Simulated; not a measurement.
Theory: DFT PBE, scalar-relativistic, plane waves, PAW. All cells share a 420 eV cutoff and Γ-centred k meshes spaced at most about 0.3 Å⁻¹ (about 0.25 or finer for metals, 2π included). No spin polarisation.

These are static total energies at zero pressure.

Two forms of SiBi2Te5 were relaxed alike.

A.

```cif
data_structure
_symmetry_space_group_name_H-M 'P4mm'
_symmetry_Int_Tables_number 99
_cell_length_a 7.3642
_cell_length_b 7.3642
_cell_length_c 6.9449
_cell_angle_alpha 90.000
_cell_angle_beta 90.000
_cell_angle_gamma 90.000
_cell_volume 376.63
loop_
_atom_site_label
_atom_site_type_symbol
_atom_site_symmetry_multiplicity
_atom_site_Wyckoff_symbol
_atom_site_fract_x
_atom_site_fract_y
_atom_site_fract_z
_atom_site_occupancy
Si1 Si 1 a 0.00000 0.00000 0.03289 1
Bi1 Bi 2 c 0.50000 0.00000 0.90677 1
Te1 Te 4 d 0.24938 0.24938 0.13916 1
Te2 Te 1 a 0.00000 0.00000 0.67720 1
```

B.

```cif
data_structure
_symmetry_space_group_name_H-M 'Cmmm'
_symmetry_Int_Tables_number 65
_cell_length_a 8.0548
_cell_length_b 9.1155
_cell_length_c 8.5260
_cell_angle_alpha 90.000
_cell_angle_beta 90.000
_cell_angle_gamma 90.000
_cell_volume 626.01
loop_
_atom_site_label
_atom_site_type_symbol
_atom_site_symmetry_multiplicity
_atom_site_Wyckoff_symbol
_atom_site_fract_x
_atom_site_fract_y
_atom_site_fract_z
_atom_site_occupancy
Si1 Si 2 a 0.00000 0.00000 0.00000 1
Bi1 Bi 4 i 0.50000 0.82378 0.00000 1
Te1 Te 8 o 0.74838 0.00000 0.22726 1
Te2 Te 2 c 0.50000 0.00000 0.50000 1
```

Problem. Which is lower in energy, and by how much?

Solution. A is lower, by 103 meV/atom. A has space group P4mm (No. 99), 47.1 Å³/atom and no gap on its mesh; B has space group Cmmm (No. 65), 39.1 Å³/atom and no gap. The shortest distance is 2.47 Å (Si–Te) in A and 2.80 Å (Si–Te) in B. Even the lower one lies +0.09 eV/atom against the reference forms of the elements (uncorrected), so neither is stable at this level. In A, Si has 1 Te at 2.47 Å, 4 Te at 2.70 Å and 4 Bi at 3.78 Å; Bi is surrounded by 4 Te at 3.06 Å, 2 Si at 3.78 Å and 2 Te at 4.01 Å; Te on a site of symmetry m has 1 Si at 2.70 Å and 2 Bi at 3.06 Å; 1 more site not described. In B, Si is surrounded by 4 Te at 2.80 Å and 2 Bi at 2.95 Å; Bi has 1 Si at 2.95 Å, 1 Bi at 3.21 Å and 4 Te at 3.22 Å; around Te on a site of symmetry m lie 1 Si at 2.80 Å, 1 Te at 3.07 Å and 2 Bi at 3.22 Å; 1 more site not described. Both come from invented guesses. The lowest form computed isn't among them: it has space group I4mm (No. 107), 34.1 Å³/atom and lies 19 meV/atom below the best shown.

Weakly bound directions are ill-defined at this level, which has no dispersion term (P4mm), and this can change margins and order among such cells. Spin–orbit coupling, which can matter for Bi and Te, is left out. The zero gap of P4mm may come from the functional, which often closes small gaps. Cells relaxed within their symmetry can be saddle points. Some candidate types were left out of the draw beforehand, so a known form may be missing.
